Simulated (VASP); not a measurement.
# CeO (R-3m) in VASP: notebook

Aim: see how the results for CeO move with the level of theory and the settings. Levels: PBE, r2SCAN, PBE+U. Tasks: relaxation of the atoms, band structure, single point.

Program: VASP 6.6.1. These are calculated values, not measurements. Logs are shortened: lines on timing, memory, paths and dates and some standing lists are left out, and cuts for length are marked.

## 1. The crystal as given

Symmetry: R-3m, No. 166, trigonal system. Conventional cell: a = 2.464 Å, b = 2.464 Å, c = 11.791 Å, α = 90.00°, β = 90.00°, γ = 120.00°. Ce (site symmetry -3m) is surrounded by 6 O at 2.43 Å and 6 Ce at 2.46 Å. O (site symmetry -3m) has 6 Ce at 2.43 Å and 6 O at 2.46 Å as nearest neighbours.

The cell comes from a database or a generator and needn't be the stable form of this composition.

## 2. Relaxation of the atoms, PBE, collinear spin, ferromagnetic start, 9.92 Å³/atom (strain = -0.04)

The input, INCAR:

```
ALGO = Normal
EDIFF = 1E-6
EDIFFG = -0.02
ENCUT = 520
GGA = PE
IBRION = 2
ISIF = 2
ISMEAR = -1
ISPIN = 2
LASPH = True
LCHARG = False
LMAXMIX = 6
LORBIT = 11
LREAL = False
LWAVE = False
MAGMOM = 1 0
NELM = 120
NSW = 60
PREC = Accurate
SIGMA = 0.05
```

The input, KPOINTS:

```
k-points
0
Gamma
  9 9 9
```

The input, POSCAR:

```
CeO
1.0
    1.1825810208      0.7112119500      3.9303922000
   -1.1825810208      0.7112119500      3.9303922000
    0.0000000000     -1.4224239000      3.9303922000
Ce O
1 1
Direct
    0.5000000000      0.5000000000      0.5000000000
    0.0000000000      0.0000000000      0.0000000000
```

Potentials or basis: VASP PAW PBE potentials, release 64 (Ce, O).

Started as:

```sh
$ cat potpaw_PBE.64/Ce/POTCAR potpaw_PBE.64/O/POTCAR > POTCAR
$ mpirun -np 1 vasp_std > vasp.out
```

OUTCAR:

```text
EDIFF = 1E-6
   EDIFFG = -0.02
   ENCUT = 520
   GGA = PE
   IBRION = 2
   ISIF = 2
   ISMEAR = -1
   ISPIN = 2
   LASPH = True
   LORBIT = 11
   LREAL = False
   NELM = 120
   NSW = 60
   PREC = Accurate

 ion  position               nearest neighbor table
   1  0.500  0.500  0.500-   2 2.40   2 2.40   2 2.40   2 2.40   2 2.43   2 2.43
   2  0.000  0.000  0.000-   1 2.40   1 2.40   1 2.40   1 2.40   1 2.43   1 2.43

  LATTYP: Found a base centered monoclinic cell.
 ALAT       =     4.2672717000
 B/A-ratio  =     0.5542562574
 C/A-ratio  =     0.9795169923
 COS(beta)  =    -0.3403037782

  Lattice vectors:

 A1 = (   1.1825810208,   2.1336358500,   0.0000000000)
 A2 = (  -1.1825810208,   2.1336358500,   0.0000000000)
 A3 = (   0.0000000000,  -1.4224239000,   3.9303922000)

Analysis of symmetry for initial positions (statically):
=====================================================================
 Subroutine PRICEL returns:
 Original cell was already a primitive cell.

 Routine SETGRP: Setting up the symmetry group for a
 base centered monoclinic supercell.

 Subroutine GETGRP returns: Found  4 space group operations
 (whereof  4 operations were pure point group operations)
 out of a pool of  4 trial point group operations.

The static configuration has the point symmetry C_2h.

Analysis of symmetry for dynamics (positions and initial velocities):
=====================================================================
 Subroutine PRICEL returns:
 Original cell was already a primitive cell.

 Routine SETGRP: Setting up the symmetry group for a
 base centered monoclinic supercell.

 Subroutine GETGRP returns: Found  4 space group operations
 (whereof  4 operations were pure point group operations)
 out of a pool of  4 trial point group operations.

The dynamic configuration has the point symmetry C_2h.

Analysis of structural, dynamic, and magnetic symmetry:
=====================================================================
 Subroutine PRICEL returns:
 Original cell was already a primitive cell.

 Routine SETGRP: Setting up the symmetry group for a
 base centered monoclinic supercell.

 Subroutine GETGRP returns: Found  4 space group operations
 (whereof  4 operations were pure point group operations)
 out of a pool of  4 trial point group operations.

The overall configuration has the point symmetry C_2h.

 Subroutine INISYM returns: Found  4 space group operations
 (whereof  4 operations are pure point group operations),
 and found     1 'primitive' translations

----------------------------------------------------------------------------------------

                                     Primitive cell

  volume of cell :      19.8343

  direct lattice vectors                    reciprocal lattice vectors
     1.182581021  0.711211950  3.930392200     0.422804012  0.234341769  0.084809178
    -1.182581021  0.711211950  3.930392200    -0.422804012  0.234341769  0.084809178
     0.000000000 -1.422423900  3.930392200     0.000000000 -0.468683538  0.084809178

  length of vectors
     4.165609578  4.165609578  4.179865141     0.490787015  0.490787015  0.476294925

  position of ions in fractional coordinates (direct lattice)
     0.500000000  0.500000000  0.500000000
     0.000000000  0.000000000  0.000000000

  ion indices of the primitive-cell ions
   primitive index   ion index
                 1           1
                 2           2

----------------------------------------------------------------------------------------

 KPOINTS: k-points

Automatic generation of k-mesh.
 Grid dimensions read from file:
 generate k-points for:    9    9    9

 Generating k-lattice:

  Cartesian coordinates                     Fractional coordinates (reciprocal lattice)
     0.046978224  0.026037974  0.009423242     0.111111111  0.000000000  0.000000000
    -0.046978224  0.026037974  0.009423242     0.000000000  0.111111111  0.000000000
     0.000000000 -0.052075949  0.009423242     0.000000000  0.000000000  0.111111111

  Length of vectors
     0.054531891  0.054531891  0.052921658

  Shift w.r.t. Gamma in fractional coordinates (k-lattice)
     0.000000000  0.000000000  0.000000000

 Subroutine IBZKPT returns following result:
 ===========================================

 Found    205 irreducible k-points:

 Following reciprocal coordinates:
            Coordinates               Weight
  0.000000  0.000000  0.000000      1.000000
  0.111111  0.000000  0.000000      4.000000
  0.222222  0.000000  0.000000      4.000000
  0.333333 -0.000000  0.000000      4.000000
  0.444444  0.000000  0.000000      4.000000
  0.111111  0.111111  0.000000      2.000000
[... 16 lines left out ...]
 -0.333333  0.333333  0.000000      2.000000
  0.444444  0.444444  0.000000      2.000000
 [... further k-points ...]
   k-points           NKPTS =    205   k-points in BZ     NKDIM =    205   number of bands    NBANDS=     14
   number of dos      NEDOS =    301   number of ions     NIONS =      2
   total plane-waves  NPLWV =  32768
   dimension x,y,z NGX =    32 NGY =   32 NGZ =   32
   dimension x,y,z NGXF=    64 NGYF=   64 NGZF=   64
   ions per type =               1   1
   NGX,Y,Z   is equivalent  to a cutoff of  12.77, 12.77, 12.73 a.u.
   NGXF,Y,Z  is equivalent  to a cutoff of  25.54, 25.54, 25.45 a.u.
 SYSTEM =  unknown system
   PREC   = accura    normal or accurate (medium, high low for compatibility)
   ISTART =      0    job   : 0-new  1-cont  2-samecut
   ICHARG =      2    charge: 1-file 2-atom 10-const
   ISPIN  =      2    spin polarized calculation?
   LNONCOLLINEAR =      F non collinear calculations
   LSORBIT =      F    spin-orbit coupling
   LASPH  =      T    aspherical Exc in radial PAW
   ENCUT  =  520.0 eV  38.22 Ry    6.18 a.u.   7.75  7.75  7.77*2*pi/ulx,y,z
   NELM   =    120;   NELMIN=  2; NELMDL= -5     # of ELM steps
   EDIFF  = 0.1E-05   stopping-criterion for ELM
   LREAL  =      F    real-space projection
   EDIFFG = -.2E-01   stopping-criterion for IOM
   NSW    =     60    number of steps for IOM
   IBRION =      2    ionic relax: 0-MD 1-quasi-New 2-CG
   NFREE  =      1    steps in history (QN), initial steepest desc. (CG)
   ISIF   =      2    stress and relaxation
   ISYM   =      2    0-nonsym 1-usesym 2-fastsym
   POTIM  = 0.5000    time-step for ionic-motion
   TEBEG  =    0.0;   TEEND  =   0.0 temperature during run
   PSTRESS=    0.0 pullay stress
   NELECT =      18.0000    total number of electrons
   NUPDOWN=      -1.0000    fix difference up-down
   EMIN   =  10.00;   EMAX   =-10.00  energy-range for DOS
   EFERMI =   0.00;   METHOD = LEGACY
   ISMEAR =    -1;   SIGMA  =   0.05  broadening in eV -4-tet -1-fermi 0-gaus
   EFERMI_NEDOS =   21; number of points for ismear=-14 and -15
   IALGO  =     38    algorithm
   IMIX   =      4    mixing-type and parameters
     AMIX     =   0.40;   BMIX     =  1.00
     AMIX_MAG =   1.60;   BMIX_MAG =  1.00
  volume/ion in A,a.u.               =       9.92        66.92
  Fermi-wavevector in a.u.,A,eV,Ry     =   1.584990  2.995198 34.180482  2.512195
  Thomas-Fermi vector in A             =   2.684524
   LORBIT       =     11    0 simple, 1 ext, 2 COOP (PROOUT), +10 PAW based schemes
   GGA     = PE    functional components
   LHFCALC =     F    Hartree Fock is set to
   AEXX    =    0.0000 exact exchange contribution
   IVDW    =     0    specifies the selected vdW correction
   LEPSILON=     F    determine dielectric tensor
   LRPA    =     F    only Hartree local field effects (RPA)
 conjugate gradient relaxation of ions
 spin polarized calculation
  energy-cutoff  :      520.00
  volume of cell :       19.83
 maximum number of plane-waves:       551
   NGX = 15   NGY = 15   NGZ = 15

 number of electron      17.9999999 magnetization       0.0003113

 number of electron      17.9999999 magnetization      -0.0001009

 Free energy of the ion-electron system (eV)
  ---------------------------------------------------
  ext. energy  EPLUGINS =         0.00000000
  ---------------------------------------------------
  free energy    TOTEN  =        -8.54977102 eV

  energy without entropy =       -8.53424021  energy(sigma->0) =       -8.54200561

 E-fermi :  14.2166     XC(G=0): -14.3116

 val. band max:       14.2161648102   @ k =  -0.2222   0.3333   0.2222
 cond. band min:      14.2182172362   @ k =  -0.1111   0.4444   0.2222
 fundamental gap:      0.0020524260
 Fermi energy:        14.2166321670

 spin component 1

 k-point     1 :       0.0000    0.0000    0.0000
  band No.  band energies     occupation
      1     -24.3469      1.00000
      2      -6.0883      1.00000
      3      -5.4957      1.00000
      4       4.3733      1.00000
      5       5.3109      1.00000
      6      11.4953      1.00000
      7      13.0213      1.00000
      8      13.5470      1.00000
      9      13.9532      0.99488
     10      14.8703      0.00000
     11      15.8656      0.00000
     12      16.1611      0.00000
     13      16.4203      0.00000
     14      17.1446      0.00000

 k-point     2 :       0.1111    0.0000    0.0000
  band No.  band energies     occupation
      1     -23.9445      1.00000
      2      -5.9750      1.00000
      3      -5.0091      1.00000
      4       2.6326      1.00000
      5       3.8323      1.00000
      6      11.0822      1.00000
      7      12.8740      1.00000
      8      12.9512      1.00000
      9      13.5026      1.00000
     10      14.8070      0.00001
[... 362 lines left out ...]
 k-point    24 :       0.4444    0.4444    0.0000
  band No.  band energies     occupation
      1     -19.6873      1.00000
      2     -10.2021      1.00000
      3      -4.1969      1.00000
      4      -2.3476      1.00000
      5       1.1126      1.00000
      6       8.6536      1.00000
      7      11.0854      1.00000
      8      11.5562      1.00000
      9      13.2441      1.00000
     10      13.4919      1.00000
     11      14.4258      0.01503
     12      15.9227      0.00000
     13      16.4118      0.00000
     14      16.8721      0.00000

 [... further k-points ...]

 spin component 2

 k-point     1 :       0.0000    0.0000    0.0000
  band No.  band energies     occupation
      1     -24.3470      1.00000
      2      -6.0884      1.00000
      3      -5.4957      1.00000
      4       4.3730      1.00000
      5       5.3107      1.00000
      6      11.4952      1.00000
      7      13.0212      1.00000
      8      13.5470      1.00000
      9      13.9532      0.99487
     10      14.8702      0.00000
     11      15.8654      0.00000
     12      16.1610      0.00000
     13      16.4203      0.00000
     14      17.1444      0.00000

 k-point     2 :       0.1111    0.0000    0.0000
  band No.  band energies     occupation
      1     -23.9447      1.00000
      2      -5.9751      1.00000
      3      -5.0091      1.00000
      4       2.6324      1.00000
      5       3.8321      1.00000
      6      11.0821      1.00000
      7      12.8739      1.00000
      8      12.9512      1.00000
      9      13.5026      1.00000
     10      14.8070      0.00001
[... 362 lines left out ...]
 k-point    24 :       0.4444    0.4444    0.0000
  band No.  band energies     occupation
      1     -19.6874      1.00000
      2     -10.2022      1.00000
      3      -4.1969      1.00000
      4      -2.3477      1.00000
      5       1.1124      1.00000
      6       8.6536      1.00000
      7      11.0854      1.00000
      8      11.5562      1.00000
      9      13.2442      1.00000
     10      13.4919      1.00000
     11      14.4257      0.01506
     12      15.9226      0.00000
     13      16.4116      0.00000
     14      16.8718      0.00000

 [... further k-points ...]

------------------------ aborting loop because EDIFF is reached ----------------------------------------

  FORCE on cell =-STRESS in cart. coord.  units (eV):
  Direction    XX          YY          ZZ          XY          YZ          ZX
  --------------------------------------------------------------------------------------
  -------------------------------------------------------------------------------------
  Total       35.1473237     28.2407779     -3.6194205      0.0000000      0.1489172      0.0000000
  in kB     2839.1331047   2281.2356398   -292.3698138      0.0000000     12.0292465      0.0000000
  external PRESSURE =    1609.3329769 kB  Pullay stress =       0.0000000 kB

 VOLUME and BASIS-vectors are now :
 -----------------------------------------------------------------------------
  energy-cutoff  :      520.00
  volume of cell :       19.83
      direct lattice vectors                 reciprocal lattice vectors
     1.182581021  0.711211950  3.930392200     0.422804012  0.234341769  0.084809178
    -1.182581021  0.711211950  3.930392200    -0.422804012  0.234341769  0.084809178
     0.000000000 -1.422423900  3.930392200     0.000000000 -0.468683538  0.084809178

 POSITION                                       TOTAL-FORCE (eV/Angst)
 -----------------------------------------------------------------------------------
      0.00000      0.00000      5.89559         0.000000      0.000000     -0.000000
      0.00000      0.00000      0.00000        -0.000000     -0.000000      0.000000
 -----------------------------------------------------------------------------------
    total drift:                               -0.000000     -0.000000      0.000000

  FREE ENERGIE OF THE ION-ELECTRON SYSTEM (eV)
  ---------------------------------------------------
  free  energy   TOTEN  =        -8.5497710186 eV

  energy  without entropy=       -8.5342402114  energy(sigma->0) =       -8.54200561

 reached required accuracy - stopping structural energy minimisation

 total charge

# of ion       s       p       d       f       tot
--------------------------------------------------
    1        2.105   5.688   2.313   1.850  11.956
    2        1.594   3.418   0.000   0.000   5.012
--------------------------------------------------
tot          3.698   9.106   2.313   1.850  16.968

 magnetization (x)

# of ion       s       p       d       f       tot
--------------------------------------------------
    1        0.000  -0.000  -0.000  -0.000  -0.000
    2       -0.000   0.000   0.000   0.000   0.000
--------------------------------------------------
tot          0.000  -0.000  -0.000  -0.000  -0.000
```

Run time: 3.4 min. Hardware: 1 thread of Intel Xeon Platinum 8488C (Sapphire Rapids), shared host; peak memory 0.3 GiB.

What came out:

| Quantity | Value |
| --- | --- |
| Free energy | -8.5498 eV |
| Pressure after relaxing | 160.9 GPa |
| Band gap on the k mesh | none (metal or under the smearing width) |
| Net moment | 0.00 μB per cell |
| Valence electrons inside the program's atomic spheres | Ce 11.96; O 5.01 |

Caveat: the magnetic or orbital state may not be the lowest; the relaxation stopped at its first step, so nothing moved; spin-orbit coupling is left out, which moves the levels of the heavy elements; without U or exact exchange the f levels are misplaced, which can close gaps and shift moments and volumes.

## 3. Relaxation of the atoms, PBE, collinear spin, ferromagnetic start, 10.12 Å³/atom (strain = -0.02)

INCAR is that of step 2.

KPOINTS is that of step 2.

The input, POSCAR:

```
CeO
1.0
    1.2072181254      0.7112119500      3.9303922000
   -1.2072181254      0.7112119500      3.9303922000
    0.0000000000     -1.4224239000      3.9303922000
Ce O
1 1
Direct
    0.5000000000      0.5000000000      0.5000000000
    0.0000000000      0.0000000000      0.0000000000
```

Potentials or basis: VASP PAW PBE potentials, release 64 (Ce, O).

Started as:

```sh
$ cat potpaw_PBE.64/Ce/POTCAR potpaw_PBE.64/O/POTCAR > POTCAR
$ mpirun -np 1 vasp_std > vasp.out
```

It took 3 min on 1 thread of Intel Xeon Platinum 8488C (Sapphire Rapids), shared host; peak memory 0.31 GiB.

The run converged. Its results:

* Free energy: -9.2308 eV
* Pressure after relaxing: 143.6 GPa
* Band gap on the k mesh: none (metal or under the smearing width)
* Net moment: 0.00 μB per cell
* Valence electrons inside the program's atomic spheres: Ce 11.78; O 5.01

Caveat: the magnetic or orbital state may not be the lowest; the relaxation stopped at its first step, so nothing moved; spin-orbit coupling is left out, which moves the levels of the heavy elements; without U or exact exchange the f levels are misplaced, which can close gaps and shift moments and volumes.

(Part 1 of 2 ends here.)
